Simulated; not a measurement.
# Mo/SiC/TaN: conductance against the thickness of the layer, part 4 of 7

Aim: the conductance of Mo/SiC/TaN junctions as the barrier thickens. The lower electrode is Mo bcc(001), the upper one TaN rock salt(001); the barrier is SiC zinc blende(001) (C and C faces). In the first transport cell, after relaxation, the nearest pair of electrode and barrier is Mo–C at 2.40 Å, at a slant, at the lower face and Ta–C at 2.19 Å, at a slant, at the upper one. All share a net of side 3.15 Å, which strains the lower electrode by +0.0 %, the upper one by +0.8 % and the barrier by +1.7 %, against typed lattice constants near PBE's. The first steps treat the bulk electrodes alone.

PBE DFT, plane waves, PAW files (the session's first sound run).

So far, transmission at the Fermi level (a spin, zone mean): step 5 (T(E) of the junction) 0.00147. Also channels of the lower lead: step 5 1.62.

## 6. Conductance on a fine mesh, atomic planes in the barrier 5, gap between the electrodes 7.19 Å

Level of this step: PBE DFT, plane waves, PAW files; ballistic transmission by layer matching between semi-infinite leads.

System of this step: Mo/SiC/TaN. The cell holds 40 atoms: 11 Mo, 3 C, 2 Si, 12 N and 12 Ta. Its edges and angles: a = 3.150 Å, b = 3.150 Å, c = 61.342 Å, α = 90.0°, β = 90.0°, γ = 90.0°. Regions: left electrode, 11 atoms (11 Mo); barrier, 5 atoms (3 C and 2 Si); right electrode, 24 atoms (12 N and 12 Ta). Vacuum lies along c.

The conductance needs T(E) within ten thermal energies of the Fermi level, on steps under 1.5 kT, and a finer mesh (26×26), since the current can rest on few wavevectors.

The input, input.yaml:

```yaml
crystal:
  lattice:
    - [3.15, 0.0, 0.0]
    - [0.0, 3.15, 0.0]
    - [0.0, 0.0, 61.3424976164]
  atoms:
    - { symbol: Mo, position: [0.0, 0.0, 0.1141133842] }
    - { symbol: Mo, position: [0.5, 0.5, 0.1399292115] }
    - { symbol: Mo, position: [0.0, 0.0, 0.1657450388] }
    - { symbol: Mo, position: [0.5, 0.5, 0.191560866] }
    - { symbol: Mo, position: [0.0, 0.0, 0.2173766933] }
    - { symbol: Mo, position: [0.5, 0.5, 0.2431925206] }
    - { symbol: Mo, position: [0.0, 0.0, 0.2690083479] }
    - { symbol: Mo, position: [0.5, 0.5, 0.2948241751] }
    - { symbol: Mo, position: [0.0, 0.0, 0.3206400024] }
    - { symbol: Mo, position: [0.5, 0.5, 0.3464558297] }
    - { symbol: Mo, position: [0.0, 0.0, 0.3720289339] }
    - { symbol: C, position: [0.5, 0.5, 0.386681567] }
    - { symbol: Si, position: [0.5, 0.0, 0.4068642312] }
    - { symbol: C, position: [0.0, 0.0, 0.4246828711] }
    - { symbol: Si, position: [0.0, 0.5, 0.4428735506] }
    - { symbol: C, position: [0.5, 0.5, 0.4596598526] }
    - { symbol: "N", position: [0.0, 0.5, 0.4939750174] }
    - { symbol: Ta, position: [0.5, 0.0, 0.4844304467] }
    - { symbol: "N", position: [0.5, 0.0, 0.5265151703] }
    - { symbol: Ta, position: [0.0, 0.5, 0.5265151703] }
    - { symbol: "N", position: [0.0, 0.5, 0.5624523148] }
    - { symbol: Ta, position: [0.5, 0.0, 0.5624523148] }
    - { symbol: "N", position: [0.5, 0.0, 0.5983894594] }
    - { symbol: Ta, position: [0.0, 0.5, 0.5983894594] }
    - { symbol: "N", position: [0.0, 0.5, 0.6343266039] }
    - { symbol: Ta, position: [0.5, 0.0, 0.6343266039] }
    - { symbol: "N", position: [0.5, 0.0, 0.6702637485] }
    - { symbol: Ta, position: [0.0, 0.5, 0.6702637485] }
    - { symbol: "N", position: [0.0, 0.5, 0.706200893] }
    - { symbol: Ta, position: [0.5, 0.0, 0.706200893] }
    - { symbol: "N", position: [0.5, 0.0, 0.7421380376] }
    - { symbol: Ta, position: [0.0, 0.5, 0.7421380376] }
    - { symbol: "N", position: [0.0, 0.5, 0.7780751821] }
    - { symbol: Ta, position: [0.5, 0.0, 0.7780751821] }
    - { symbol: "N", position: [0.5, 0.0, 0.8140123267] }
    - { symbol: Ta, position: [0.0, 0.5, 0.8140123267] }
    - { symbol: "N", position: [0.0, 0.5, 0.8499494712] }
    - { symbol: Ta, position: [0.5, 0.0, 0.8499494712] }
    - { symbol: "N", position: [0.5, 0.0, 0.8858866158] }
    - { symbol: Ta, position: [0.0, 0.5, 0.8858866158] }
kpoints:
  mp_grid: { grid: [8, 8, 1] }
scf:
  occupations: { method: fermi_dirac, width: 0.1 }
  max_iter: 150
hamiltonian:
  xc: pbe
output:
  transmission:
    kmesh: [26, 26]
    e_range: [-0.26, 0.27]
    de: 0.0375
    leads: [[4, 5], [28, 30]]
```

Started as:

```bash
dft run input.yaml --threads 4 --pin off --max-ram 12288MiB --backend cpu --events-out ev --progress --plain --runs-dir out
```

Numbers of over 12 decimals in the logs are rounded to 6 here.

Output:

```text
[...]
Crystal: 40 atoms, lattice volume = 608.671 Å³
Basis set: ecut = 420 eV, 11989 PW (Γ)
Bands: 235, of which v1, the nominal top of the filled ones, is band 195 counted from 1 (194 counted from 0)
Symmetry: 4 space group operations
[...]
k-points: 25 of 64
[...]
SCF iter   1: F=—  HF=-180351.242089 eV  |F-HF|=—  |Δ(HF+E_count)|=         —  Δρ=1.08e-2  dr2=1.32e2  ethr=1.77e-3  ⟨swp⟩=8.3  Hψ=27536  notcnv=0
[...]
SCF iter  11: F=-180350.832111 eV  HF=-180350.832111 eV  |F-HF|=2.81e-8  |Δ(HF+E_count)|=   2.88e-9  Δρ=6.23e-7  dr2=3.03e-8  ethr=2.56e-11  ⟨swp⟩=2.3  Hψ=10693  notcnv=0
SCF 1 converged in 11 iterations: F = -180350.832111 eV  dr2 = 3.03e-8
[...]
transmission: 1118 of 11172 steps passed
transmission: 2235 of 11172 steps passed
[...]
transmission: 11172 of 11172 steps passed
SCF converged after 11 iterations
Free energy (F): -180350.832111 eV
[...]
Internal energy: -180350.063174 eV  (E = F + TS)
E sigma→0 (E₀):  -180350.447643 eV
Entropy (-TS):   -0.768937 eV (-19.223 meV/atom)
Fermi energy:    15.076982 eV
[...]
--- Band table (eV; the first three rows and the last of 25) ---
  k-point 0: bands = [... 191 lower, 13.9772, 14.0010, 14.0060, 14.2259, 14.2736, 14.3164, 14.3375, 14.3542, ... 36 higher]
  k-point 1: bands = [... 191 lower, 13.8258, 13.9311, 14.1426, 14.2287, 14.3461, 14.4371, 14.4577, 14.4696, ... 36 higher]
  k-point 2: bands = [... 191 lower, 14.2569, 14.2883, 14.3282, 14.4874, 14.5688, 14.6816, 14.7449, 14.9005, ... 36 higher]
  k-point 24: bands = [... 191 lower, 15.1167, 15.1555, 15.7220, 15.8810, 15.9030, 16.0917, 16.1181, 16.2936, ... 36 higher]
--- Transmission ---
  basis      : 89 plane waves across, 57 finite elements along
  points     : 196, standing for a mesh of 26 x 26
  filling    : by the input's occupations and mesh, since the crystals that have channels conduct as metals do. If one of these is a semiconductor, that mesh has misplaced its level
[...]
filled         : 30.3 meV under the level at which it is neutral
    channels       : 1.612426e0 a spin
    conductance    : 1.2492e15 S/m² at 300 K; may be off by some 0.0 % by where its bands' edges are placed, 4.4 % from the k-mesh, 0.2 % from the distance to neutral
    slowest decay  : 0.0639 /Å at (0.4615, 0.1923)
[...]
filled         : 7.2 meV over the level at which it is neutral
    channels       : 1.906805e0 a spin
[...]
slowest decay  : 0.0055 /Å at (0.4615, 0.3846)
  junction   : crystal 0 to crystal 1, 14.82 to 41.52 Å
    transmission   : 4.695213e-2 a spin
    conductance    : 3.6214e13 S/m² at 300 K (2.3761e13 on every other point, 3.5897e13 on every other energy)
    error estimate : 0.9 % from the energy spacing and 0.2 % from band edges of the leads and from resonances (wavevectors taken as independent; lower de), 34.8 % from the k-mesh, 60.4 % from the steps of its leads' Hamiltonians or their offsets (lay more layers), 6.7 % from the distance to neutral
    resistance     : 2.6874e-2 Ω µm² beyond half of each lead's own
```

Wall time 12 min (4 threads of Arm Neoverse V2, shared host); peak memory 4.4 GiB; 37 min of CPU time.

This step gave:

```
free energy                                         : -180350.8321 eV
Fermi energy                                        : 15.08 eV
transmission at the Fermi level (a spin, zone mean) : 0.04695
channels of the lower lead                          : 1.612
channels of the upper lead                          : 1.907
potential step in the lower lead                    : 47 meV
ballistic conductance of the lower lead             : 1.25e15 S/m²
potential step in the upper lead                    : 6.8 meV
ballistic conductance of the upper lead             : 1.47e15 S/m²
junction conductance                                : 3.62e13 S/m²
error estimates by source, in the log's order       : 0.9, 0.2, 34.8, 60.4, 6.7 %
resistance-area product beyond the leads            : 0.02687 Ω um²
```

One spin. Transmission, zone mean against energy, zero at the Fermi level:

```csv
energy (eV),"transmission, zone mean"
-0.260,0.0446
-0.223,0.0450
-0.185,0.0450
-0.147,0.0455
-0.110,0.0397
-0.072,0.0395
-0.035,0.0406
0.003,0.0470
0.040,0.0501
0.077,0.0516
0.115,0.0664
0.152,0.0558
0.190,0.0617
0.228,0.0666
0.265,0.0685
```

One spin. Table of open channels, zone mean by energy, zero at the Fermi level:

```csv
energy (eV),lower lead,upper lead
-0.260,1.49,1.80
-0.223,1.52,1.92
-0.185,1.58,1.88
-0.147,1.61,1.88
-0.110,1.61,1.91
-0.072,1.60,1.86
-0.035,1.59,1.85
0.003,1.61,1.91
0.040,1.58,1.90
0.077,1.55,1.88
0.115,1.66,1.91
0.152,1.70,1.92
0.190,1.81,1.97
0.228,1.85,1.96
0.265,1.90,1.94
```

Transmission over k1 and k2. At 0.0025 eV from the Fermi level.

Values, 12 rows by 16 columns, each cell a mean:
```
0.002 0.011 0.004 0.000 0.000 0.005 0.026 0.011 0.012 0.017 0.021 0.001 0.000 0.000 0.009 0.008
0.000 0.007 0.004 0.000 0.000 0.000 0.016 0.012 0.007 0.014 0.010 0.000 0.000 0.000 0.008 0.003
0.000 0.000 0.000 0.000 0.000 0.014 0.110 0.070 0.055 0.057 0.094 0.002 0.000 0.000 0.000 0.000
0.006 0.001 0.000 0.009 0.018 0.261 0.257 0.249 0.114 0.219 0.345 0.101 0.019 0.000 0.000 0.001
0.021 0.034 0.055 0.011 0.096 0.526 0.154 0.019 0.019 0.039 0.304 0.418 0.036 0.023 0.052 0.026
0.015 0.029 0.006 0.061 0.074 0.070 0.007 0.004 0.005 0.004 0.011 0.075 0.124 0.002 0.015 0.019
0.022 0.014 0.023 0.033 0.089 0.323 0.029 0.009 0.014 0.009 0.064 0.332 0.072 0.010 0.021 0.012
0.016 0.024 0.036 0.017 0.069 0.450 0.295 0.085 0.036 0.124 0.469 0.247 0.045 0.015 0.035 0.018
0.003 0.000 0.000 0.000 0.000 0.096 0.167 0.241 0.133 0.172 0.193 0.018 0.000 0.000 0.000 0.000
0.000 0.000 0.000 0.000 0.000 0.000 0.042 0.010 0.012 0.018 0.030 0.000 0.000 0.000 0.000 0.000
0.001 0.013 0.008 0.000 0.000 0.002 0.021 0.011 0.012 0.015 0.015 0.000 0.000 0.000 0.015 0.007
0.001 0.008 0.001 0.000 0.000 0.009 0.029 0.019 0.009 0.021 0.024 0.005 0.000 0.000 0.003 0.006
```
Columns: k1 (b1) from -0.5 to 0.462; rows upwards: k2 (b2) from -0.5 to 0.462.

G = 3.6e13 S/m² (1/G = 0.0276 Ω µm²). The largest error estimate is 60 %, from the leads' potential steps. In the worse lead the potential repeats within 47 meV, which the program flags as too much for a lead, so G carries that doubt. By hand, Landauer's formula with T at one energy: G = (e²/h) ΣT / A = 3.874e-5 S × 0.0939 / 9.922 Å² = 3.7e13 S/m², with T summed over both spins. The printed value averages T over the Fermi window and is 0.99 times this.

## 7. Conductance, atomic planes in the barrier 7, gap between the electrodes 9.34 Å

System of this step: Mo/SiC/TaN. The cell holds 42 atoms: 11 Mo, 4 C, 3 Si, 12 N and 12 Ta. Its edges and angles: a = 3.150 Å, b = 3.150 Å, c = 63.499 Å, α = 90.0°, β = 90.0°, γ = 90.0°. Regions: left electrode, 11 atoms (11 Mo); barrier, 7 atoms (4 C and 3 Si); right electrode, 24 atoms (12 N and 12 Ta). Vacuum lies along c.

Barrier layers are added or taken out in the middle, and the relaxed faces stay.

The input, input.yaml:

```yaml
crystal:
  lattice:
    - [3.15, 0.0, 0.0]
    - [0.0, 3.15, 0.0]
    - [0.0, 0.0, 63.4993818144]
  atoms:
    - { symbol: Mo, position: [0.0, 0.0, 0.1102372937] }
    - { symbol: Mo, position: [0.5, 0.5, 0.1351762344] }
    - { symbol: Mo, position: [0.0, 0.0, 0.1601151752] }
    - { symbol: Mo, position: [0.5, 0.5, 0.185054116] }
    - { symbol: Mo, position: [0.0, 0.0, 0.2099930568] }
    - { symbol: Mo, position: [0.5, 0.5, 0.2349319976] }
    - { symbol: Mo, position: [0.0, 0.0, 0.2598709384] }
    - { symbol: Mo, position: [0.5, 0.5, 0.2848098792] }
    - { symbol: Mo, position: [0.0, 0.0, 0.3097488199] }
    - { symbol: Mo, position: [0.5, 0.5, 0.3346877607] }
    - { symbol: Mo, position: [0.0, 0.0, 0.359392223] }
    - { symbol: C, position: [0.5, 0.5, 0.37354715] }
    - { symbol: Si, position: [0.5, 0.0, 0.3930442694] }
    - { symbol: C, position: [0.0, 0.0, 0.4102576633] }
    - { symbol: Si, position: [0.0, 0.5, 0.4276406267] }
    - { symbol: C, position: [0.5, 0.5, 0.4442574263] }
    - { symbol: Si, position: [0.5, 0.0, 0.4617974708] }
    - { symbol: C, position: [0.0, 0.0, 0.4780135923] }
    - { symbol: "N", position: [0.5, 0.0, 0.5111631735] }
    - { symbol: Ta, position: [0.0, 0.5, 0.5019428034] }
    - { symbol: "N", position: [0.0, 0.5, 0.5425980347] }
    - { symbol: Ta, position: [0.5, 0.0, 0.5425980347] }
    - { symbol: "N", position: [0.5, 0.0, 0.5773145019] }
    - { symbol: Ta, position: [0.0, 0.5, 0.5773145019] }
    - { symbol: "N", position: [0.0, 0.5, 0.612030969] }
    - { symbol: Ta, position: [0.5, 0.0, 0.612030969] }
    - { symbol: "N", position: [0.5, 0.0, 0.6467474362] }
    - { symbol: Ta, position: [0.0, 0.5, 0.6467474362] }
    - { symbol: "N", position: [0.0, 0.5, 0.6814639034] }
    - { symbol: Ta, position: [0.5, 0.0, 0.6814639034] }
    - { symbol: "N", position: [0.5, 0.0, 0.7161803705] }
    - { symbol: Ta, position: [0.0, 0.5, 0.7161803705] }
    - { symbol: "N", position: [0.0, 0.5, 0.7508968377] }
    - { symbol: Ta, position: [0.5, 0.0, 0.7508968377] }
    - { symbol: "N", position: [0.5, 0.0, 0.7856133048] }
    - { symbol: Ta, position: [0.0, 0.5, 0.7856133048] }
    - { symbol: "N", position: [0.0, 0.5, 0.820329772] }
    - { symbol: Ta, position: [0.5, 0.0, 0.820329772] }
    - { symbol: "N", position: [0.5, 0.0, 0.8550462392] }
    - { symbol: Ta, position: [0.0, 0.5, 0.8550462392] }
    - { symbol: "N", position: [0.0, 0.5, 0.8897627063] }
    - { symbol: Ta, position: [0.5, 0.0, 0.8897627063] }
kpoints:
  mp_grid: { grid: [8, 8, 1] }
scf:
  occupations: { method: fermi_dirac, width: 0.1 }
  max_iter: 150
hamiltonian:
  xc: pbe
output:
  transmission:
    kmesh: [26, 26]
    e_range: [-0.26, 0.27]
    de: 0.0375
    leads: [[4, 5], [30, 32]]
```

Output:

```text
[...]
Crystal: 42 atoms, lattice volume = 630.073 Å³
Basis set: ecut = 420 eV, 12421 PW (Γ)
Bands: 241, of which v1, the nominal top of the filled ones, is band 199 counted from 1 (198 counted from 0)
Symmetry: 4 space group operations
[...]
k-points: 25 of 64
[...]
SCF iter   1: F=—  HF=-181238.301265 eV  |F-HF|=—  |Δ(HF+E_count)|=         —  Δρ=1.01e-2  dr2=1.21e2  ethr=1.77e-3  ⟨swp⟩=8.6  Hψ=29175  notcnv=0
[...]
SCF iter  11: F=-181237.899083 eV  HF=-181237.899083 eV  |F-HF|=2.41e-8  |Δ(HF+E_count)|=   4.92e-9  Δρ=5.98e-7  dr2=2.61e-8  ethr=2.51e-11  ⟨swp⟩=7.9  Hψ=15137  notcnv=0
SCF 1 converged in 11 iterations: F = -181237.899083 eV  dr2 = 2.61e-8
[...]
transmission: 1196 of 11956 steps passed
transmission: 2392 of 11956 steps passed
[...]
transmission: 11956 of 11956 steps passed
SCF converged after 11 iterations
Free energy (F): -181237.899083 eV
[...]
Internal energy: -181237.118958 eV  (E = F + TS)
E sigma→0 (E₀):  -181237.509020 eV
Entropy (-TS):   -0.780125 eV (-18.574 meV/atom)
Fermi energy:    14.898137 eV
[...]
--- Band table (eV; the first three rows and the last of 25) ---
  k-point 0: bands = [... 195 lower, 13.8038, 13.8237, 13.8299, 14.0630, 14.1391, 14.1612, 14.1766, 14.3030, ... 38 higher]
  k-point 1: bands = [... 195 lower, 13.6491, 13.7577, 13.9662, 14.0651, 14.1775, 14.2605, 14.2790, 14.2906, ... 38 higher]
  k-point 2: bands = [... 195 lower, 14.0787, 14.1205, 14.1583, 14.3105, 14.3918, 14.5037, 14.5672, 14.7243, ... 38 higher]
  k-point 24: bands = [... 195 lower, 14.9387, 14.9779, 15.1449, 15.7068, 15.7071, 15.9128, 15.9399, 16.0472, ... 38 higher]
--- Transmission ---
  basis      : 89 plane waves across, 61 finite elements along
  points     : 196, standing for a mesh of 26 x 26
[...]
filled         : 29.8 meV under the level at which it is neutral
    channels       : 1.612426e0 a spin
[...]
slowest decay  : 0.0642 /Å at (0.4615, 0.1923)
[...]
filled         : 7.3 meV over the level at which it is neutral
    channels       : 1.906805e0 a spin
[...]
slowest decay  : 0.0055 /Å at (0.4615, 0.3846)
  junction   : crystal 0 to crystal 1, 14.82 to 43.68 Å
    transmission   : 2.747150e-2 a spin
[...]
resistance     : 4.2532e-2 Ω µm² beyond half of each lead's own
```

Elapsed: 15 min, on 4 threads; peak memory 4.7 GiB; 45 min of CPU time.

This step gave:

* free energy: -181237.8991 eV
* Fermi energy: 14.90 eV
* transmission at the Fermi level (a spin, zone mean): 0.02747
* potential step in the lower lead: 47.3 meV
* potential step in the upper lead: 6.6 meV
* junction conductance: 2.31e13 S/m²
* error estimates by source, in the log's order: 2.9, 0.3, 42.2, 61.7, 6.2 %
* resistance-area product beyond the leads: 0.04253 Ω um²

One spin. Table of transmission, zone mean by energy, zero at the Fermi level:

```csv
energy (eV),"transmission, zone mean"
-0.260,0.0158
-0.223,0.0231
-0.185,0.0228
-0.147,0.0196
-0.110,0.0265
-0.072,0.0262
-0.035,0.0283
0.003,0.0275
0.040,0.0348
0.077,0.0351
0.115,0.0310
0.152,0.0329
0.190,0.0382
0.228,0.0359
0.265,0.0351
```

One spin. Open channels, zone mean against energy, zero at the Fermi level:

```csv
energy (eV),lower lead,upper lead
-0.260,1.49,1.80
-0.223,1.52,1.92
-0.185,1.58,1.88
-0.147,1.59,1.88
-0.110,1.61,1.91
-0.072,1.59,1.86
-0.035,1.59,1.85
0.003,1.61,1.91
0.040,1.58,1.90
0.077,1.55,1.88
0.115,1.66,1.91
0.152,1.70,1.92
0.190,1.81,1.97
0.228,1.85,1.96
0.265,1.90,1.94
```

Transmission over k1 and k2. At 0.0025 eV from the Fermi level; zeros and values more than six decades under the largest are shown at that floor.

log10 of the mean of each cell; the least values stand at a floor. Values, 12 rows by 16 columns:
```
-3.0 -2.7 -3.0 -6.2 -6.2 -2.9 -2.3 -2.6 -2.6 -2.5 -2.3 -3.7 -6.2 -6.2 -2.8 -2.8
-6.2 -2.9 -2.9 -6.2 -6.2 -6.2 -2.6 -2.4 -2.6 -2.4 -3.0 -6.2 -6.2 -6.2 -2.7 -3.3
-6.2 -6.2 -6.2 -6.2 -6.2 -2.0 -1.9 -1.4 -1.7 -1.7 -1.8 -2.8 -6.2 -6.2 -6.2 -6.2
-3.4 -4.2 -6.2 -3.9 -3.1 -1.6 -0.7 -0.4 -0.8 -0.4 -1.0 -2.1 -3.5 -6.2 -4.7 -4.2
-2.4 -2.3 -2.5 -3.3 -1.9 -0.8 -0.8 -1.0 -1.2 -1.0 -0.7 -1.2 -2.4 -3.0 -2.3 -2.3
-2.8 -2.4 -2.9 -2.1 -1.8 -1.2 -1.8 -2.3 -2.1 -2.1 -1.7 -1.2 -1.8 -3.3 -2.6 -2.6
-2.4 -2.5 -2.6 -2.4 -1.7 -0.9 -1.4 -1.7 -1.6 -1.7 -1.1 -1.0 -2.0 -2.9 -2.5 -2.5
-2.6 -2.5 -2.7 -3.6 -2.2 -0.9 -0.5 -0.5 -0.9 -0.5 -0.6 -1.5 -2.6 -3.6 -2.5 -2.6
-3.7 -6.2 -6.2 -6.2 -3.9 -1.8 -1.2 -0.6 -0.9 -0.7 -1.6 -2.5 -6.2 -6.2 -6.2 -6.2
-6.2 -6.2 -6.2 -6.2 -6.2 -2.5 -2.4 -2.4 -2.6 -2.3 -2.3 -3.3 -6.2 -6.2 -6.2 -6.2
-3.2 -2.6 -2.7 -6.2 -6.2 -3.8 -2.5 -2.5 -2.5 -2.5 -2.7 -4.6 -6.2 -6.2 -2.5 -2.8
-3.3 -3.0 -4.0 -6.2 -4.2 -2.5 -2.1 -2.5 -2.8 -2.4 -2.1 -3.0 -6.2 -6.2 -3.4 -3.0
```
Columns: k1 (b1) from -0.5 to 0.462; rows upwards: k2 (b2) from -0.5 to 0.462.

G = 2.3e13 S/m² (1/G = 0.0433 Ω µm²), 0.64 times the step before of this kind, a change inside the error estimates. The largest error estimate is 62 %, from the leads' potential steps. In the worse lead the potential repeats within 47 meV, which the program flags as too much for a lead, so G carries that doubt.

(Continued in part 5 of 7.)

[Logs are printed without paths, hosts, clocks, repeated set-up lines and the standing remarks that a program may print on its own settings, such as how far it seeks lower states.]

[Hosts, paths, dates, database ids (printed as entryN), source tags and the programs' standing remarks are cut or masked in the printed files.]
